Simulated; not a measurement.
## What a trial cell of AsRu relaxes into

Method: DFT PBE, scalar-relativistic, plane waves, PAW. Cutoff 420 eV, Γ-centred k mesh, Gaussian smearing, no spin polarisation in the final step.

The start puts AsRu on the tungsten carbide structure type (P-6m2, No. 187), with As in place of W, Ru in place of C, at a guessed volume.

```yaml
crystal:
  lattice:
    - [3.25091, 0.00000, 0.00000]
    - [-1.62545, 2.81537, 0.00000]
    - [0.00000, 0.00000, 3.17077]
  atoms:
    - { symbol: As, position: [0.00000, 0.00000, 0.00000] }
    - { symbol: Ru, position: [0.66667, 0.33333, 0.50000] }
```

Cell and atoms relax at zero pressure; the relaxation can't lower the symmetry of the start. After a coarse first stage the cell is made exact in the group found at 0.06 Å.

Formation energies are uncorrected and refer to the elements' standard structures at the same level.

(1) Describe the relaxed structure.

(2) What are its volume, energy, density and gap?

## Answers

(1) It keeps P-6m2 (No. 187). The result has the tungsten carbide structure. Conventional cell: a = 3.127 Å, c = 3.609 Å. Around As lie 6 Ru at 2.55 Å; Ru has 6 As at 2.55 Å.

```cif
data_structure
_symmetry_space_group_name_H-M 'P-6m2'
_symmetry_Int_Tables_number 187
_cell_length_a 3.1270
_cell_length_b 3.1270
_cell_length_c 3.6095
_cell_angle_alpha 90.000
_cell_angle_beta 90.000
_cell_angle_gamma 120.000
_cell_volume 30.57
loop_
_atom_site_label
_atom_site_type_symbol
_atom_site_symmetry_multiplicity
_atom_site_Wyckoff_symbol
_atom_site_fract_x
_atom_site_fract_y
_atom_site_fract_z
_atom_site_occupancy
As1 As 1 a 0.00000 0.00000 0.00000 1
Ru1 Ru 1 f 0.66667 0.33333 0.50000 1
```

(2) The volume per atom is 15.28 Å³, the density is 9.56 g/cm³ and the energy over the elements is 0.03 eV/atom. The gap on the 24×24×16 mesh is 0 eV (a metal).

The final run used a 24×24×16 mesh on its 2-atom cell and 0.10 eV smearing. The k mesh leaves about 4 meV/atom of noise in metals. Symmetry constrained the relaxation, so the result can be a saddle point.

Cost: 3 runs of about 2.5 core-minutes in all, on Arm Neoverse V2 (shared hosts).